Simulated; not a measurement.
A crystal relaxed with r2SCAN has space group R-3m:H (No. 166) and a = 3.924 Å, c = 19.201 Å.

```
atom  site       x       y       z
  Si    6c  0.6667  0.3333  0.7722
  Xx    6c  0.0000  0.0000  0.9360
```

r2SCAN gives an indirect gap of 0.64 eV, from Γ to F; the least direct gap is 1.24 eV at Γ. The HSE06 gap is indirect, 1.00 eV (Γ to F), below the direct gap of 1.58 eV at Γ. Meshes: r2SCAN 8×8×8, HSE06 6×6×6.

Question: Which element is Xx?
A. Ge
B. Sn
C. C
D. Pb

Answer: A. Xx is Ge: SiGe, ordered on the diamond lattice (R-3m) with 4 atoms a cell. Around Si lie 1 Si at 2.35 Å and 3 Ge at 2.40 Å; around Ge lie 3 Si at 2.40 Å and 1 Ge at 2.46 Å.

Simulation only: spin-unpolarised, and no claim that this is the phase found in nature.

The runs are scalar-relativistic, without spin-orbit coupling.

Cost: 6 timed runs behind this (inputs of 4 atoms) needed 6 s to 5 min of wall time each (median 29 s), on 2 threads of Arm Neoverse V1. The hosts were shared, so the times are rough. The program was a development build.
